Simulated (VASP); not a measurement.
# CF4 in VASP: settings compared

The runs below take CF4 through single point, with PBE+D4, PBE+D3(BJ).

Everything below comes from runs of VASP 6.6.1. Logs are shortened: lines on timing, memory, paths and dates and some standing lists are left out, and cuts for length are marked.

**1. Starting point**

The cell holds a molecule in a box, 5 atoms: a = 12.543 Å, b = 13.043 Å, c = 13.543 Å, α = 90.00°, β = 90.00°, γ = 90.00°.

**2. Single point, PBE+D4**

Contents of INCAR:

```
SYSTEM = CF4
  PREC = Accurate
  ENCUT = 400
  EDIFF = 1E-6
  ISMEAR = 0
  SIGMA = 0.01
  LREAL = .False.
  LASPH = .True.
  NELM = 100
  ALGO = Fast
  ISIF = 2
  LWAVE = .False.
  LCHARG = .False.
  GGA = PE
  IVDW = 13
  ISYM = 0
```

Contents of KPOINTS:

```
Automatic mesh
0
Gamma
  1 1 1
  0 0 0
```

Contents of POSCAR:

```
CF4                                     
1.0
   12.5430149288      0.0000000000      0.0000000000
    0.0000000000     13.0430149288      0.0000000000
    0.0000000000      0.0000000000     13.5430149288
  C               F             
     1     4
Selective dynamics
Direct
     0.4999999938000030    0.5038334516000020    0.5000000197999981   F   F   F
     0.4108550892852712    0.4697829931282892    0.4556695974732451   T   T   T
     0.4803397291935710    0.5202988281108399    0.5963033369459901   T   T   T
     0.5775192671164548    0.4332963787055970    0.4906425863438669   T   T   T
     0.5312876541221038    0.5919520167732998    0.4573850555596225   T   T   T
```

Potentials or basis: VASP PAW PBE potentials, release 64 (C, F).

Command:

```sh
> cat potpaw_PBE.64/C/POTCAR potpaw_PBE.64/F/POTCAR > POTCAR
> mpirun -np 4 vasp_gam > vasp.out
```

OUTCAR:

```text
SYSTEM = CF4
   PREC = Accurate
   ENCUT = 400
   EDIFF = 1E-6
   ISMEAR = 0
   LREAL = .False.
   LASPH = .True.
   NELM = 100
   ISIF = 2
   GGA = PE
   IVDW = 13
   ISYM = 0

 ion  position               nearest neighbor table
   1  0.500  0.504  0.500-   4 1.34   2 1.34   3 1.34   5 1.34
   2  0.411  0.470  0.456-   1 1.34
   3  0.480  0.520  0.596-   1 1.34
   4  0.578  0.433  0.491-   1 1.34
   5  0.531  0.592  0.457-   1 1.34

IMPORTANT INFORMATION: All symmetrisations will be switched off!
NOSYMM: (Re-)initialisation of all symmetry stuff for point group C_1.

----------------------------------------------------------------------------------------

                                     Primitive cell

  volume of cell :    2215.6201

  direct lattice vectors                    reciprocal lattice vectors
    12.543014929  0.000000000  0.000000000     0.079725649  0.000000000  0.000000000
     0.000000000 13.043014929  0.000000000     0.000000000  0.076669390  0.000000000
     0.000000000  0.000000000 13.543014929     0.000000000  0.000000000  0.073838802

  length of vectors
    12.543014929 13.043014929 13.543014929     0.079725649  0.076669390  0.073838802

  position of ions in fractional coordinates (direct lattice)
     0.499999994  0.503833452  0.500000020
     0.410855089  0.469782993  0.455669597
     0.480339729  0.520298828  0.596303337
     0.577519267  0.433296379  0.490642586
     0.531287654  0.591952017  0.457385056

  ion indices of the primitive-cell ions
   primitive index   ion index
                 1           1
                 2           2
                 3           3
                 4           4
                 5           5

----------------------------------------------------------------------------------------

 KPOINTS: Automatic mesh

Automatic generation of k-mesh.
 Grid dimensions read from file:
 generate k-points for:    1    1    1

 Generating k-lattice:

  Cartesian coordinates                     Fractional coordinates (reciprocal lattice)
     0.079725649  0.000000000  0.000000000     1.000000000  0.000000000  0.000000000
     0.000000000  0.076669390  0.000000000     0.000000000  1.000000000  0.000000000
     0.000000000  0.000000000  0.073838802     0.000000000  0.000000000  1.000000000

  Length of vectors
     0.079725649  0.076669390  0.073838802

  Shift w.r.t. Gamma in fractional coordinates (k-lattice)
     0.000000000  0.000000000  0.000000000

 Subroutine IBZKPT returns following result:
 ===========================================

 Found      1 irreducible k-points:

 Following reciprocal coordinates:
            Coordinates               Weight
  0.000000  0.000000  0.000000      1.000000
   k-points           NKPTS =      1   k-points in BZ     NKDIM =      1   number of bands    NBANDS=     20
   number of dos      NEDOS =    301   number of ions     NIONS =      5
   total plane-waves  NPLWV = 680400
   dimension x,y,z NGX =    84 NGY =   90 NGZ =   90
   dimension x,y,z NGXF=   168 NGYF=  180 NGZF=  180
   ions per type =               1   4
   NGX,Y,Z   is equivalent  to a cutoff of  11.13, 11.47, 11.05 a.u.
   NGXF,Y,Z  is equivalent  to a cutoff of  22.27, 22.94, 22.10 a.u.
 SYSTEM =  CF4
   PREC   = accura    normal or accurate (medium, high low for compatibility)
   ISTART =      0    job   : 0-new  1-cont  2-samecut
   ICHARG =      2    charge: 1-file 2-atom 10-const
   ISPIN  =      1    spin polarized calculation?
   LNONCOLLINEAR =      F non collinear calculations
   LSORBIT =      F    spin-orbit coupling
   LASPH  =      T    aspherical Exc in radial PAW
   ENCUT  =  400.0 eV  29.40 Ry    5.42 a.u.  20.45 21.27 22.09*2*pi/ulx,y,z
   NELM   =    100;   NELMIN=  2; NELMDL= -5     # of ELM steps
   EDIFF  = 0.1E-05   stopping-criterion for ELM
   LREAL  =      F    real-space projection
   EDIFFG = 0.1E-04   stopping-criterion for IOM
   NSW    =      0    number of steps for IOM
   IBRION =     -1    ionic relax: 0-MD 1-quasi-New 2-CG
   NFREE  =      0    steps in history (QN), initial steepest desc. (CG)
   ISIF   =      2    stress and relaxation
   ISYM   =      0    0-nonsym 1-usesym 2-fastsym
   POTIM  = 0.5000    time-step for ionic-motion
   TEBEG  =    0.0;   TEEND  =   0.0 temperature during run
   PSTRESS=    0.0 pullay stress
   NELECT =      32.0000    total number of electrons
   NUPDOWN=      -1.0000    fix difference up-down
   EMIN   =  10.00;   EMAX   =-10.00  energy-range for DOS
   EFERMI =   0.00;   METHOD = LEGACY
   ISMEAR =     0;   SIGMA  =   0.01  broadening in eV -4-tet -1-fermi 0-gaus
   EFERMI_NEDOS =   21; number of points for ismear=-14 and -15
   IALGO  =     68    algorithm
   IMIX   =      4    mixing-type and parameters
     AMIX     =   0.40;   BMIX     =  1.00
     AMIX_MAG =   1.60;   BMIX_MAG =  1.00
  volume/ion in A,a.u.               =     443.12      2990.35
  Fermi-wavevector in a.u.,A,eV,Ry     =   0.398682  0.753399  2.162607  0.158947
  Thomas-Fermi vector in A             =   1.346378
   LORBIT       =      0    0 simple, 1 ext, 2 COOP (PROOUT), +10 PAW based schemes
   GGA     = PE    functional components
   LHFCALC =     F    Hartree Fock is set to
   AEXX    =    0.0000 exact exchange contribution
   IVDW    =    13    specifies the selected vdW correction
   LEPSILON=     F    determine dielectric tensor
   LRPA    =     F    only Hartree local field effects (RPA)
 non-spin polarized calculation
 RMM-DIIS sequential band-by-band and
 Gauss-broadening in eV      SIGMA  =   0.01
  energy-cutoff  :      400.00
  volume of cell :     2215.62
 maximum number of plane-waves:     20128
 NGX is ok and might be reduce to    84
   NGX = 41   NGY = 43   NGZ = 45

 number of electron      32.0000008 magnetization

 Free energy of the ion-electron system (eV)
  ---------------------------------------------------
  ext. energy  EPLUGINS =         0.00000000
  ---------------------------------------------------
  free energy    TOTEN  =       -25.67840711 eV

  energy without entropy =      -25.67840711  energy(sigma->0) =      -25.67840711

 E-fermi : -10.2817     XC(G=0):  -0.5037

 val. band max:      -10.3437044141   @ k =   0.0000   0.0000   0.0000
 cond. band min:      -0.4114757083   @ k =   0.0000   0.0000   0.0000
 fundamental gap:      9.9322287058
 Fermi energy:       -10.2817368694

 k-point     1 :       0.0000    0.0000    0.0000
  band No.  band energies     occupation
      1     -34.5276      2.00000
      2     -31.6696      2.00000
      3     -31.6695      2.00000
      4     -31.6692      2.00000
      5     -18.1536      2.00000
      6     -15.7018      2.00000
      7     -15.7017      2.00000
      8     -15.7015      2.00000
      9     -12.0483      2.00000
     10     -12.0480      2.00000
     11     -11.5543      2.00000
     12     -11.5541      2.00000
     13     -11.5539      2.00000
     14     -10.3442      2.00000
     15     -10.3439      2.00000
     16     -10.3437      2.00000
     17      -0.4115      0.00000
     18       0.4622      0.00000
     19       0.6467      0.00000
     20       0.6709      0.00000

------------------------ aborting loop because EDIFF is reached ----------------------------------------

  DFT-D4 for vdW energy calculation

  Edisp (eV):   -0.05934

  FORCE on cell =-STRESS in cart. coord.  units (eV):
  Direction    XX          YY          ZZ          XY          YZ          ZX
  --------------------------------------------------------------------------------------
  -------------------------------------------------------------------------------------
  Total      -4.65474    -4.71588    -4.69828    -0.00058     0.00068     0.00012
  in kB      -3.36597    -3.41019    -3.39746    -0.00042     0.00049     0.00009
  external pressure =       -3.39 kB  Pullay stress =        0.00 kB

 VOLUME and BASIS-vectors are now :
 -----------------------------------------------------------------------------
  energy-cutoff  :      400.00
  volume of cell :     2215.62
      direct lattice vectors                 reciprocal lattice vectors
    12.543014929  0.000000000  0.000000000     0.079725649  0.000000000  0.000000000
     0.000000000 13.043014929  0.000000000     0.000000000  0.076669390  0.000000000
     0.000000000  0.000000000 13.543014929     0.000000000  0.000000000  0.073838802

 POSITION                                       TOTAL-FORCE (eV/Angst)
 -----------------------------------------------------------------------------------
      6.27151      6.57151      6.77151        -0.000256      0.003303     -0.000404
      5.15336      6.12739      6.17114         0.003793      0.000141      0.001684
      6.02491      6.78627      8.07574         0.000937     -0.001838     -0.006206
      7.24383      5.65149      6.64478        -0.003728      0.003470      0.001931
      6.66395      7.72084      6.19437        -0.000746     -0.005075      0.002996
 -----------------------------------------------------------------------------------
    total drift:                               -0.000199     -0.002390      0.000932

  FREE ENERGIE OF THE ION-ELECTRON SYSTEM (eV)
  ---------------------------------------------------
  free  energy   TOTEN  =       -25.7377520459 eV

  energy  without entropy=      -25.7377520459  energy(sigma->0) =      -25.73775205
```

Run time: 16 s. Hardware: 4 MPI ranks of Intel Xeon 6975P-C (Granite Rapids), shared host; peak memory 0.46 GiB.

What came out:

* Free energy: -25.7378 eV
* Largest force: 0.007 eV/Å
* Gap between the frontier levels: 9.93 eV
* Dispersion energy per atom: -0.012 eV

Forces in eV/Å, atoms in the order of the input:
```
C    0.000  0.003  0.000
F    0.004  0.000  0.002
F    0.001 -0.002 -0.006
F   -0.004  0.003  0.002
F   -0.001 -0.005  0.003
```

Levels at points of the mesh, in eV from the valence-band top:
```tsv
k point	band 13	band 14	band 15	band 16	band 17	band 18	band 19	band 20
(0.00, 0.00, 0.00)	-1.21	0.00	0.00	0.00	9.93	10.81	10.99	11.01
```

Caveat: the cutoff is under 1.25 times the usual one of these potentials, so pressure, stress and relaxed cells hold a basis-set (Pulay) error.

**3. Single point, PBE+D3(BJ)**

Changes to INCAR since step 2:

```diff
@@ -2,3 +2,3 @@
   PREC = Accurate
-  ENCUT = 400
+  ENCUT = 520
   EDIFF = 1E-6
@@ -14,3 +14,3 @@
   GGA = PE
-  IVDW = 13
+  IVDW = 12
   ISYM = 0
```

KPOINTS is that of step 2.

POSCAR is that of step 2.

Potentials or basis: VASP PAW PBE potentials, release 64 (C, F).

Command:

```sh
> cat potpaw_PBE.64/C/POTCAR potpaw_PBE.64/F/POTCAR > POTCAR
> mpirun -np 4 vasp_gam > vasp.out
```

It took 33 s on 4 MPI ranks of Intel Xeon 6975P-C (Granite Rapids), shared host; peak memory 0.64 GiB.

Results (log left out):

```yaml
Free_energy: -25.6517 eV
Largest_force: 0.014 eV/Å
Gap_between_the_frontier_levels: 9.91 eV
Dispersion_energy_per_atom: -0.010 eV
```

Forces on the atoms (eV/Å):
```
C    0.000  0.000 -0.001
F   -0.011 -0.003 -0.006
F   -0.002  0.002  0.013
F    0.010 -0.009 -0.001
F    0.003  0.010 -0.005
```

Levels at points of the mesh, in eV from the valence-band top:
```
           k point  band 14  band 15  band 16  band 17  band 18  band 19
(0.00, 0.00, 0.00)     0.00     0.00     0.00     9.91    10.80    10.95
```

(Continued in part 2 of 2.)
